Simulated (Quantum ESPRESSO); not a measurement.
# ZnS, zinc blende or diamond type, strained in the (001) plane: a series in biaxial strain in the plane, part 4 of 5

Aim: how the results for ZnS, zinc blende or diamond type, strained in the (001) plane change with biaxial strain in the plane.

Quantum ESPRESSO 7.5; plane-wave DFT, PBE, GBRV ultrasoft pseudopotentials.

So far. Step 2 (Variable-cell relaxation of the reference):  The last row is no step: it is a fresh SCF in the final cell with a new plane-wave basis, +1 meV from the row before. Step 3 (Variable-cell relaxation, -4 %):  The last row is no step: it is a fresh SCF in the final cell with a new plane-wave basis, -8 meV from the row before.

## 6. Relaxing cell and ions, -3 %

m1.relax.in

```
&control
  prefix = 'm1.relax'
  outdir = './out'
  pseudo_dir = './pseudo'
  nstep = 40
  forc_conv_thr = 0.001
  calculation = 'vc-relax'
/
&system
  ibrav = 0
  nat = 4
  ntyp = 2
  ecutwfc = 50
  ecutrho = 250
  occupations = 'fixed'
/
&electrons
  conv_thr = 1e-10
  mixing_beta = 0.6
  electron_maxstep = 120
/
&ions
/
&cell
  cell_dofree = 'z'
  press_conv_thr = 0.3
/
ATOMIC_SPECIES
  Zn  65.3800  zn_pbe_v1.uspp.F.UPF
  S   32.0600  s_pbe_v1.4.uspp.F.UPF
CELL_PARAMETERS angstrom
  3.73060364192000 0.00000000000000 0.00000000000000
  0.00000000000000 3.73060364192000 0.00000000000000
  0.00000000000000 0.00000000000000 5.43791632300000
ATOMIC_POSITIONS crystal
  Zn  0.000000000000 0.000000000000 0.000000000000
  S   0.500000000000 0.000000000000 0.249999993300
  Zn  0.500000000000 0.500000000000 0.500000000000
  S   0.000000000000 0.500000000000 0.750000006700
K_POINTS automatic
  6 6 6 0 0 0
```

Command:

```
OMP_NUM_THREADS=1 mpirun -n 4 pw.x -nk 4 -in m1.relax.in > m1.relax.out
```

What it wrote:

```text
[banner, memory and clock lines left out]
Program PWSCF v.7.5 starts
[...]
Message from routine setup:
[...]
number of electrons       =        52.00
     number of Kohn-Sham states=           26
     kinetic-energy cutoff     =      50.0000  Ry
     charge density cutoff     =     250.0000  Ry
[...]
number of k points=    40
[...]
Dense  grid:    34119 G-vectors     FFT dimensions: (  36,  36,  54)
[...]
Starting wfcs are   34 randomized atomic wfcs
[...]
estimated scf accuracy    <       0.21301986 Ry
[...]
estimated scf accuracy    <       0.08871559 Ry
[...]
estimated scf accuracy    <       0.00343398 Ry
[...]
estimated scf accuracy    <       0.00044860 Ry
[...]
estimated scf accuracy    <       0.00001860 Ry
[...]
estimated scf accuracy    <       0.00000319 Ry
[...]
estimated scf accuracy    <       0.00000326 Ry
[...]
estimated scf accuracy    <       0.00000006 Ry
[...]
estimated scf accuracy    <       0.00000002 Ry
[...]
estimated scf accuracy    <          1.1E-09 Ry
[...]
estimated scf accuracy    <          7.0E-10 Ry
[...]
highest occupied level (ev):     7.3837
!    total energy              =    -971.53787695 Ry
     estimated scf accuracy    <          8.4E-11 Ry
[...]
one-electron contribution =    -899.09930401 Ry
     hartree contribution      =     464.27182382 Ry
     xc contribution           =    -101.47440983 Ry
     ewald contribution        =    -435.23598694 Ry
     convergence has been achieved in  12 iterations
[...]
Total force =     0.000000     Total SCF correction =     0.000001
[...]
estimated scf accuracy    <       0.00000744 Ry
[...]
estimated scf accuracy    <       0.00000092 Ry
[...]
estimated scf accuracy    <       0.00000045 Ry
[...]
estimated scf accuracy    <       0.00000001 Ry
[...]
estimated scf accuracy    <          4.8E-09 Ry
[...]
estimated scf accuracy    <          7.5E-10 Ry
[...]
estimated scf accuracy    <          1.0E-10 Ry
[...]
highest occupied level (ev):     7.2932
!    total energy              =    -971.53872651 Ry
     estimated scf accuracy    <          1.8E-11 Ry
[...]
one-electron contribution =    -900.75508410 Ry
     hartree contribution      =     464.94750503 Ry
     xc contribution           =    -101.46222512 Ry
     ewald contribution        =    -434.26892233 Ry
     convergence has been achieved in   8 iterations
[...]
Total force =     0.000000     Total SCF correction =     0.000000
[...]
estimated scf accuracy    <       0.00001692 Ry
[...]
estimated scf accuracy    <       0.00000193 Ry
[...]
estimated scf accuracy    <       0.00000081 Ry
[...]
estimated scf accuracy    <       0.00000003 Ry
[...]
estimated scf accuracy    <          7.0E-09 Ry
[...]
estimated scf accuracy    <          7.5E-10 Ry
[...]
estimated scf accuracy    <          1.9E-10 Ry
[...]
estimated scf accuracy    <          1.2E-11 Ry
[...]
highest occupied level (ev):     7.1601
!    total energy              =    -971.53962966 Ry
     estimated scf accuracy    <          8.9E-14 Ry
[...]
one-electron contribution =    -903.20009260 Ry
     hartree contribution      =     465.94485730 Ry
     xc contribution           =    -101.44413812 Ry
     ewald contribution        =    -432.84025624 Ry
     convergence has been achieved in   9 iterations
[...]
Total force =     0.000000     Total SCF correction =     0.000000
[...]
estimated scf accuracy    <       0.00003838 Ry
[...]
estimated scf accuracy    <       0.00000414 Ry
[...]
estimated scf accuracy    <       0.00000154 Ry
[...]
estimated scf accuracy    <       0.00000006 Ry
[...]
estimated scf accuracy    <       0.00000001 Ry
[...]
estimated scf accuracy    <          1.9E-09 Ry
[...]
estimated scf accuracy    <          2.8E-10 Ry
[...]
estimated scf accuracy    <          6.3E-11 Ry
[...]
highest occupied level (ev):     6.9662
!    total energy              =    -971.54017573 Ry
     estimated scf accuracy    <          3.4E-13 Ry
[...]
one-electron contribution =    -906.78367912 Ry
     hartree contribution      =     467.40578595 Ry
     xc contribution           =    -101.41742506 Ry
     ewald contribution        =    -430.74485749 Ry
     convergence has been achieved in   9 iterations
[...]
Total force =     0.000000     Total SCF correction =     0.000000
[...]
estimated scf accuracy    <       0.00000023 Ry
[...]
estimated scf accuracy    <       0.00000003 Ry
[...]
estimated scf accuracy    <       0.00000001 Ry
[...]
estimated scf accuracy    <          3.8E-10 Ry
[...]
estimated scf accuracy    <          1.3E-10 Ry
[...]
estimated scf accuracy    <          3.0E-11 Ry
[...]
estimated scf accuracy    <          1.9E-12 Ry
[...]
highest occupied level (ev):     6.9516
!    total energy              =    -971.54017863 Ry
     estimated scf accuracy    <          7.4E-13 Ry
[...]
one-electron contribution =    -907.05498532 Ry
     hartree contribution      =     467.51634826 Ry
     xc contribution           =    -101.41539299 Ry
     ewald contribution        =    -430.58614859 Ry
     convergence has been achieved in   8 iterations
[...]
Total force =     0.000000     Total SCF correction =     0.000000
[...]
number of electrons       =        52.00
     number of Kohn-Sham states=           26
     kinetic-energy cutoff     =      50.0000  Ry
     charge density cutoff     =     250.0000  Ry
[...]
number of k points=    40
[...]
Dense  grid:    35225 G-vectors     FFT dimensions: (  36,  36,  54)
[...]
Starting wfcs are   34 randomized atomic wfcs
[...]
estimated scf accuracy    <       0.21227447 Ry
[...]
estimated scf accuracy    <       0.09335474 Ry
[...]
estimated scf accuracy    <       0.00289500 Ry
[...]
estimated scf accuracy    <       0.00037114 Ry
[...]
estimated scf accuracy    <       0.00001191 Ry
[...]
estimated scf accuracy    <       0.00000434 Ry
[...]
estimated scf accuracy    <       0.00000242 Ry
[...]
estimated scf accuracy    <       0.00000001 Ry
[...]
estimated scf accuracy    <       0.00000002 Ry
[...]
estimated scf accuracy    <          3.7E-10 Ry
[...]
estimated scf accuracy    <          6.4E-11 Ry
[...]
estimated scf accuracy    <          1.0E-11 Ry
[...]
```

The job ended after 91 s (4 MPI ranks of Arm Neoverse V1, shared host; peak memory 0.42 GiB; 6 min of CPU time).

The steps of the relaxation:

```csv
step,energy less that of the first step (eV),largest force (eV/Å),volume (Å³)
1,0.0000,0.0000,75.68
2,-0.0116,0.0000,76.20
3,-0.0238,0.0000,76.97
4,-0.0313,0.0000,78.13
5,-0.0313,0.0000,78.22
6,-0.0372,0.0000,78.22
```

```csv
"conventional cell, symmetrised",before,after,change
a (Å),3.731,3.731,+0.0 %
b (Å),3.731,3.731,+0.0 %
c (Å),5.438,5.620,+3.4 %
volume (Å³/atom),18.92,19.55,+3.4 %
```

 The last row is no step: it is a fresh SCF in the final cell with a new plane-wave basis, -6 meV from the row before.

This step gave:

| Quantity | Value |
| --- | --- |
| free energy | -13218.4835 eV |
| valence top, on the run's zero | 6.952 eV |

## 7. SCF with pw.x, -3 %

m1.scf.in

```
&control
  prefix = 'm1.scf'
  outdir = './out'
  pseudo_dir = './pseudo'
  calculation = 'scf'
  tprnfor = .true.
/
&system
  ibrav = 0
  nat = 4
  ntyp = 2
  ecutwfc = 40
  ecutrho = 200
  occupations = 'fixed'
  nbnd = 30
/
&electrons
  conv_thr = 1e-09
  mixing_beta = 0.6
  electron_maxstep = 120
/
ATOMIC_SPECIES
  Zn  65.3800  zn_pbe_v1.uspp.F.UPF
  S   32.0600  s_pbe_v1.4.uspp.F.UPF
CELL_PARAMETERS angstrom
  3.73060364200000 0.00000000000000 0.00000000000000
  0.00000000000000 3.73060364200000 0.00000000000000
  0.00000000000000 0.00000000000000 5.62016762900000
ATOMIC_POSITIONS crystal
  Zn  0.000000000000 0.000000000000 0.000000000000
  S   0.500000000000 0.000000000000 0.249999999500
  Zn  0.500000000000 0.500000000000 0.500000000000
  S   0.000000000000 0.500000000000 0.750000000500
K_POINTS automatic
  6 6 6 0 0 0
```

Command:

```
OMP_NUM_THREADS=1 mpirun -n 4 pw.x -nk 4 -in m1.scf.in > m1.scf.out
```

What it wrote:

```text
[banner, memory and clock lines left out]
Program PWSCF v.7.5 starts
[...]
Message from routine setup:
[...]
number of electrons       =        52.00
     number of Kohn-Sham states=           30
     kinetic-energy cutoff     =      40.0000  Ry
     charge density cutoff     =     200.0000  Ry
[...]
number of k points=    40
[...]
Dense  grid:    25215 G-vectors     FFT dimensions: (  32,  32,  48)
[...]
Starting wfcs are   34 randomized atomic wfcs
[...]
estimated scf accuracy    <       0.20974059 Ry
[...]
estimated scf accuracy    <       0.09321308 Ry
[...]
estimated scf accuracy    <       0.00379279 Ry
[...]
estimated scf accuracy    <       0.00039858 Ry
[...]
estimated scf accuracy    <       0.00000507 Ry
[...]
estimated scf accuracy    <       0.00000023 Ry
[...]
estimated scf accuracy    <       0.00000011 Ry
[...]
estimated scf accuracy    <       0.00000002 Ry
[...]
estimated scf accuracy    <          1.9E-09 Ry
[...]
highest occupied, lowest unoccupied level (ev):     6.9526    8.9957
!    total energy              =    -971.53757443 Ry
     estimated scf accuracy    <          3.0E-11 Ry
[...]
one-electron contribution =    -907.05738154 Ry
     hartree contribution      =     467.52211431 Ry
     xc contribution           =    -101.41615863 Ry
     ewald contribution        =    -430.58614856 Ry
     convergence has been achieved in  10 iterations
[...]
Total force =     0.000000     Total SCF correction =     0.000000
[...]
```

It took 14 s on 4 MPI ranks; peak memory 0.34 GiB.

Numbers from this step:

```
free energy                          : -13218.4421 eV
valence top, on the run's zero       : 6.953 eV
conduction bottom, on the run's zero : 8.996 eV
gap by band count                    : 2.043 eV
```

## 8. Complex band structure, -3 %

m1.cbs.in

```
&inputcond
  outdir = './out'
  prefixl = 'm1.scf'
  band_file = 'm1.cbs'
  ikind = 0
  ewind = 4.0
  epsproj = 1e-05
  nz1 = 7
  energy0 = 4.5
  denergy = -0.1
/
3
  0.00000000 0.00000000 1.00000000
  0.50000000 0.00000000 1.00000000
  0.50000000 0.50000000 1.00000000
56
```

Command:

```
OMP_NUM_THREADS=1 mpirun -n 4 pwcond.x -in m1.cbs.in > m1.cbs.out
```

What it wrote:

```text
[banner, memory and clock lines left out]
Program PWCOND v.7.5 starts
[citation notice left out]

[...]
./out/m1.scf.save/

     IMPORTANT: XC functional enforced from input :
     Exchange-correlation= PBE
                           (   1   4   3   4   0   0   0)
     Any further DFT definition will be discarded
     Please, verify this is what you really want

     Reading collected, re-writing distributed wavefunctions

===== INPUT FILE containing the left lead =====

     GEOMETRY:

     lattice parameter (alat)  =       7.0498  a.u.
[...]
0.0463605   0.0000000   4.4000000
 Left moving states:
   k1(2pi/a)   k2(2pi/a)   E-Ef (eV)
  -0.0463605   0.0000000   4.4000000
[... further energies and points left out ...]
---  E-Ef =   -0.9000000  k =    0.5000000   0.5000000
---  ie =         55  ik =          3
 Nchannels of the left tip =            0
 Right moving states:
   k1(2pi/a)   k2(2pi/a)   E-Ef (eV)
 Left moving states:
   k1(2pi/a)   k2(2pi/a)   E-Ef (eV)

---  E-Ef =   -1.0000000  k =    0.5000000   0.5000000
---  ie =         56  ik =          3
 Nchannels of the left tip =            0
 Right moving states:
   k1(2pi/a)   k2(2pi/a)   E-Ef (eV)
 Left moving states:
   k1(2pi/a)   k2(2pi/a)   E-Ef (eV)

[...]
```

It took 2.8 min on 4 MPI ranks; peak memory 0.29 GiB.

K across = (0, 0) in the cell's reciprocal vectors; values within 0.0025 1/Å of each other count once, columns are sorted by size at each energy, a dash where no further value was kept. Table of Im kz of the slowest decaying states by energy, zero at the highest filled level of the SCF mesh:

```csv
energy (eV),decay 1 (Å⁻¹),decay 2 (Å⁻¹),decay 3 (Å⁻¹)
-1.00,1.24,1.62,1.67
-0.90,1.23,1.61,1.66
-0.70,1.20,1.61,1.66
-0.60,1.19,1.60,1.66
-0.40,1.16,1.59,1.67
-0.30,1.14,1.59,1.68
-0.10,0.083,1.11,1.58
0.00,0.004,0.104,1.09
0.20,0.131,0.183,1.06
0.30,0.141,0.221,1.04
0.50,0.154,0.277,0.989
0.60,0.158,0.299,0.955
0.80,0.162,0.335,0.902
0.90,0.163,0.35,0.879
1.10,0.16,0.376,0.835
1.20,0.156,0.387,0.814
1.40,0.145,0.406,0.773
1.50,0.137,0.414,0.752
1.70,0.115,0.427,0.711
1.80,0.099,0.433,0.691
2.00,0.044,0.442,0.648
2.10,0.446,0.627,0.827
2.30,0.452,0.581,0.791
2.40,0.454,0.558,0.772
2.60,0.457,0.507,0.733
2.70,0.458,0.48,0.713
2.90,0.421,0.458,0.672
3.00,0.387,0.458,0.65
3.20,0.31,0.455,0.604
3.30,0.262,0.453,0.58
3.50,0.114,0.448,0.528
3.60,0.445,0.5,1.37
3.80,0.438,1.36,2.23
3.90,0.402,0.433,1.35
4.10,0.317,0.423,1.34
4.20,0.261,0.418,1.33
4.40,0.032,0.405,1.32
4.50,0.061,0.397,1.31
```

## 9. Relaxing cell and ions, 3 %

m7.relax.in

```
&control
  prefix = 'm7.relax'
  outdir = './out'
  pseudo_dir = './pseudo'
  nstep = 40
  forc_conv_thr = 0.001
  calculation = 'vc-relax'
/
&system
  ibrav = 0
  nat = 4
  ntyp = 2
  ecutwfc = 50
  ecutrho = 250
  occupations = 'fixed'
/
&electrons
  conv_thr = 1e-10
  mixing_beta = 0.6
  electron_maxstep = 120
/
&ions
/
&cell
  cell_dofree = 'z'
  press_conv_thr = 0.3
/
ATOMIC_SPECIES
  Zn  65.3800  zn_pbe_v1.uspp.F.UPF
  S   32.0600  s_pbe_v1.4.uspp.F.UPF
CELL_PARAMETERS angstrom
  3.96136263008000 0.00000000000000 0.00000000000000
  0.00000000000000 3.96136263008000 0.00000000000000
  0.00000000000000 0.00000000000000 5.43791632300000
ATOMIC_POSITIONS crystal
  Zn  0.000000000000 0.000000000000 0.000000000000
  S   0.500000000000 0.000000000000 0.249999993300
  Zn  0.500000000000 0.500000000000 0.500000000000
  S   0.000000000000 0.500000000000 0.750000006700
K_POINTS automatic
  6 6 6 0 0 0
```

Command:

```
OMP_NUM_THREADS=1 mpirun -n 4 pw.x -nk 4 -in m7.relax.in > m7.relax.out
```

What it wrote:

```text
[banner, memory and clock lines left out]
Program PWSCF v.7.5 starts
[...]
Message from routine setup:
[...]
number of electrons       =        52.00
     number of Kohn-Sham states=           26
     kinetic-energy cutoff     =      50.0000  Ry
     charge density cutoff     =     250.0000  Ry
[...]
number of k points=    40
[...]
Dense  grid:    38431 G-vectors     FFT dimensions: (  40,  40,  54)
[...]
Starting wfcs are   34 randomized atomic wfcs
[...]
estimated scf accuracy    <       0.21658726 Ry
[...]
estimated scf accuracy    <       0.08284775 Ry
[...]
estimated scf accuracy    <       0.00380910 Ry
[...]
estimated scf accuracy    <       0.00058169 Ry
[...]
estimated scf accuracy    <       0.00002892 Ry
[...]
estimated scf accuracy    <       0.00000033 Ry
[...]
estimated scf accuracy    <       0.00000020 Ry
[...]
estimated scf accuracy    <       0.00000002 Ry
[...]
estimated scf accuracy    <          1.3E-09 Ry
[...]
highest occupied level (ev):     5.7655
!    total energy              =    -971.53997955 Ry
     estimated scf accuracy    <          9.4E-11 Ry
[...]
one-electron contribution =    -928.45455822 Ry
     hartree contribution      =     476.35629813 Ry
     xc contribution           =    -101.27672353 Ry
     ewald contribution        =    -418.16499593 Ry
     convergence has been achieved in  10 iterations
[...]
Total force =     0.000001     Total SCF correction =     0.000015
[...]
estimated scf accuracy    <       0.00000375 Ry
[...]
estimated scf accuracy    <       0.00000040 Ry
[...]
estimated scf accuracy    <       0.00000004 Ry
[...]
estimated scf accuracy    <       0.00000001 Ry
[...]
estimated scf accuracy    <          5.9E-10 Ry
[...]
estimated scf accuracy    <          1.1E-10 Ry
[...]
highest occupied level (ev):     5.8381
!    total energy              =    -971.54049999 Ry
     estimated scf accuracy    <          4.7E-12 Ry
[...]
one-electron contribution =    -927.24434067 Ry
     hartree contribution      =     475.85372049 Ry
     xc contribution           =    -101.28416142 Ry
     ewald contribution        =    -418.86571839 Ry
     convergence has been achieved in   7 iterations
[...]
Total force =     0.000000     Total SCF correction =     0.000001
[...]
WARNING: bfgs curvature condition failed, Theta= 0.930
[...]
estimated scf accuracy    <       0.00000451 Ry
[...]
estimated scf accuracy    <       0.00000048 Ry
[...]
estimated scf accuracy    <       0.00000002 Ry
[...]
estimated scf accuracy    <       0.00000001 Ry
[...]
estimated scf accuracy    <          9.0E-10 Ry
[...]
estimated scf accuracy    <          2.5E-10 Ry
[...]
estimated scf accuracy    <          4.8E-12 Ry
[...]
estimated scf accuracy    <          4.0E-12 Ry
[...]
highest occupied level (ev):     5.9186
!    total energy              =    -971.54098338 Ry
     estimated scf accuracy    <          2.3E-13 Ry
[...]
one-electron contribution =    -925.89968996 Ry
     hartree contribution      =     475.29505101 Ry
     xc contribution           =    -101.29236677 Ry
     ewald contribution        =    -419.64397766 Ry
     convergence has been achieved in   9 iterations
[...]
Total force =     0.000000     Total SCF correction =     0.000000
[...]
estimated scf accuracy    <       0.00001009 Ry
[...]
estimated scf accuracy    <       0.00000106 Ry
[...]
estimated scf accuracy    <       0.00000005 Ry
[...]
estimated scf accuracy    <       0.00000003 Ry
[...]
estimated scf accuracy    <          2.0E-09 Ry
[...]
estimated scf accuracy    <          5.7E-10 Ry
[...]
estimated scf accuracy    <          2.2E-11 Ry
[...]
estimated scf accuracy    <          4.0E-12 Ry
[...]
highest occupied level (ev):     6.0405
!    total energy              =    -971.54153072 Ry
     estimated scf accuracy    <          5.8E-14 Ry
[...]
one-electron contribution =    -923.85645120 Ry
     hartree contribution      =     474.44600824 Ry
     xc contribution           =    -101.30478311 Ry
     ewald contribution        =    -420.82630465 Ry
     convergence has been achieved in   9 iterations
[...]
Total force =     0.000000     Total SCF correction =     0.000000
[...]
estimated scf accuracy    <       0.00002229 Ry
[...]
estimated scf accuracy    <       0.00000238 Ry
[...]
estimated scf accuracy    <       0.00000011 Ry
[...]
estimated scf accuracy    <       0.00000007 Ry
[...]
estimated scf accuracy    <          4.0E-09 Ry
[...]
estimated scf accuracy    <          1.3E-09 Ry
[...]
estimated scf accuracy    <          3.8E-11 Ry
[...]
estimated scf accuracy    <          1.4E-11 Ry
[...]
highest occupied level (ev):     6.2261
!    total energy              =    -971.54194357 Ry
     estimated scf accuracy    <          4.6E-14 Ry
[...]
one-electron contribution =    -920.73071021 Ry
     hartree contribution      =     473.14668142 Ry
     xc contribution           =    -101.32362922 Ry
     ewald contribution        =    -422.63428556 Ry
     convergence has been achieved in   9 iterations
[...]
Total force =     0.000000     Total SCF correction =     0.000000
[...]
estimated scf accuracy    <       0.00000243 Ry
[...]
estimated scf accuracy    <       0.00000026 Ry
[...]
estimated scf accuracy    <       0.00000001 Ry
[...]
estimated scf accuracy    <          8.0E-09 Ry
[...]
estimated scf accuracy    <          4.1E-10 Ry
[...]
estimated scf accuracy    <          1.2E-10 Ry
[...]
estimated scf accuracy    <          5.1E-12 Ry
[...]
estimated scf accuracy    <          1.3E-12 Ry
[...]
highest occupied level (ev):     6.2884
!    total energy              =    -971.54197039 Ry
     estimated scf accuracy    <          2.6E-14 Ry
[...]
one-electron contribution =    -919.67721842 Ry
     hartree contribution      =     472.70864719 Ry
     xc contribution           =    -101.32994201 Ry
     ewald contribution        =    -423.24345715 Ry
     convergence has been achieved in   9 iterations
[...]
Total force =     0.000000     Total SCF correction =     0.000000
[...]
number of electrons       =        52.00
     number of Kohn-Sham states=           26
     kinetic-energy cutoff     =      50.0000  Ry
     charge density cutoff     =     250.0000  Ry
[...]
number of k points=    40
[...]
```

Wall time 2.2 min (4 MPI ranks); peak memory 0.44 GiB; 8.7 min of CPU time.

Step by step:

```csv
step,energy less that of the first step (eV),largest force (eV/Å),volume (Å³)
1,0.0000,0.0000,85.33
2,-0.0071,0.0000,84.91
3,-0.0137,0.0000,84.45
4,-0.0211,0.0000,83.76
5,-0.0267,0.0000,82.72
6,-0.0271,0.0000,82.37
7,-0.0223,0.0000,82.37
```

```csv
"conventional cell, symmetrised",before,after,change
a (Å),3.961,3.961,-0.0 %
b (Å),3.961,3.961,-0.0 %
c (Å),5.438,5.249,-3.5 %
volume (Å³/atom),21.33,20.59,-3.5 %
```

 The last row is no step: it is a fresh SCF in the final cell with a new plane-wave basis, +5 meV from the row before.

Numbers from this step:

| Property | Result |
| --- | --- |
| free energy | -13218.4971 eV |
| valence top, on the run's zero | 6.288 eV |

[end of part 4 of 5]

[Logs are printed without paths, hosts, clocks, repeated set-up lines and the standing remarks that a program may print on its own settings, such as how far it seeks lower states.]

[Hosts, paths, dates, database ids (printed as entryN), source tags and the programs' standing remarks are cut or masked in the printed files.]

[Maps of the electrostatic potential energy from the unnamed code leave out the sawtooth potential of an applied field or a dipole correction, so their vacuum need not be flat; planar profiles and work functions include it.]
